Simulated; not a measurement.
## Run, K4Ge2As3

The input, for the program (plane waves, PAW):

```yaml
crystal:
  lattice:
    - [0.162413, 0.039958, 6.374579]
    - [6.871064, -3.394004, 3.330689]
    - [6.734825, 3.443505, -3.001003]
  atoms:
    - { symbol: K, position: [0.383135, 0.996717, 0.718528] }
    - { symbol: K, position: [0.655841, 0.95781, 0.298499] }
    - { symbol: K, position: [0.202768, 0.689127, 0.025719] }
    - { symbol: K, position: [0.80413, 0.291066, 0.981473] }
    - { symbol: Ge, position: [0.264649, 0.484148, 0.483967] }
    - { symbol: Ge, position: [0.788581, 0.476227, 0.529753] }
    - { symbol: As, position: [0.656392, 0.208899, 0.603326] }
    - { symbol: As, position: [0.252415, 0.409344, 0.815041] }
    - { symbol: As, position: [0.839673, 0.55306, 0.207743] }
kpoints:
  mp_grid: { grid: [4, 3, 3], shift: [0.5, 0.0, 0.5] }
magnetization:
  spin_polarized: false
scf:
  occupations: { method: fermi_dirac, width: 0.0643 }
  lower_state_search: "off"
  max_iter: 200
hamiltonian:
  pseudopotentials: { kind: paw }
  xc: pbe
basis:
  ecutwfc: 420
  fft_grid_basis: typed
output:
  forces: true
  stress: true
  eigenvalues: true
  bader: true
  populations: true
  elf: true
  write_potential: true
  volumetric_format: npy
  dos:
    e_range: [-12, 8]
    de: 0.05
    projected: { site_lists: { As: [As], Ge: [Ge], K: [K] } }
checkpoint:
  read: saved_state
```

The saved state is an earlier solution for the same cell, perhaps on another mesh. 

Excerpt of what it printed:

```
Pseudopotentials: kind: paw
Pseudopotential: K, paw, valence charge 9, recommended cutoff 420 eV (normal), K.paw
Pseudopotential: Ge, paw, valence charge 14, recommended cutoff 420 eV (normal), Ge.paw
Pseudopotential: As, paw, valence charge 15, recommended cutoff 420 eV (normal), As.paw
Functional definition: PBE
  exchange = pbe_x(kappa = kappa, mu = beta*pi^2/3)
  correlation = pbe_c(beta = beta)
Crystal: 9 atoms, lattice volume = 298.048 Å³
Basis set: ecut = 420 eV, 5831 PW (Γ), exchange–correlation on 90×120×120 points (8 copies of the dense FFT grid, shifted against one another)
Bands: 66, of which v1, the nominal top of the filled ones, is band 55 counted from 1 (54 counted from 0)
Symmetry: 1 space group operations
Space group: P1 (ITA 1), of the structure as read, at distance tolerance 6.7e-5 Å
k-points: 18 of 36 (time reversal used)
Initial density: read from a saved state, or passed on in memory by an earlier SCF of this step, an earlier step, the calling program or the single point that the run made first
Functional: x = pbe(κ = 0.804, μ = 0.2195), c = pbe(β = 0.0667)
Free energy (F): -29310.6233 eV
Harris-Foulkes:  -29310.6233 eV  (|F-HF|=5.61e-8)
Internal energy: -29310.5553 eV  (E = F + TS)
E sigma→0 (E₀):  -29310.5893 eV
Entropy (-TS):   -0.0681 eV (-7.564 meV/atom)
Fermi energy:    5.3721 eV
--- Per-component energies (eV) ---
  E_band       = -1676.5926
  E_kinetic    = 1551.6737
  E_local      = -16590.7327  (includes V_loc(G=0)·N_el)
  E_nonlocal   = -1127.1598
  E_hartree    = 7777.3366
  E_xc         = -930.7824
  E_vxc        = -1028.0139  (∫ρ·V_xc dr)
  E_paw        = -12668.1993  (= ΣΔE_a)
  E_vpaw       = -37.0298  (= ΣTr[D̂ρ^β])
  E_aug_tail   = 0.0006  (compensation charges beyond the density's cutoff)
  E_ewald      = -7322.6921
  E_smearing   = -0.0681  (= −TS)
--- Forces (eV/Å), atoms counted from 1 ---
  atom   1  K     -0.1186    -0.1779    -0.2804
  atom   2  K      0.1968     0.2798    -0.0286
  atom   3  K     -0.0496     0.1207    -0.1546
  atom   4  K      0.1784     0.2909     1.1209
  atom   5  Ge     2.8230    -3.1051    -2.6918
  atom   6  Ge     0.4399    -0.6067    -0.2319
  atom   7  As    -3.0738     3.3598     3.6417
  atom   8  As    -0.7089    -0.8776    -1.3513
  atom   9  As     0.3126     0.7162    -0.0241
--- Stress (GPa, compression-positive) ---
        1.2090      -2.4195      -1.9546
       -2.4195       3.1732       2.1634
       -1.9546       2.1634       4.6666
  P = ⅓ Tr σ = 3.0163 GPa (30.163 kbar)
--- Löwdin populations: 9 sites ---
  site symbol       q [e]
     0      K      8.2784
     1      K      8.2992
     2      K      8.3061
     3      K      8.3075
     4     Ge     14.0517
     5     Ge     14.2217
     6     As     15.6491
     7     As     15.7797
     8     As     15.7073
  spilling = 0.0037 (of n_electrons = 109.0000)
```

Origin: a cell with a point defect, so it need not be a known compound. Caveats: many states at the Fermi level without spin polarisation, so a magnetic state may lie lower; the k mesh is coarse if the cell is a metal; atoms or cell far from equilibrium.

The run behind this (9 atoms in its input) took 62 s on 2 threads (processor not recorded). The program was a development build.
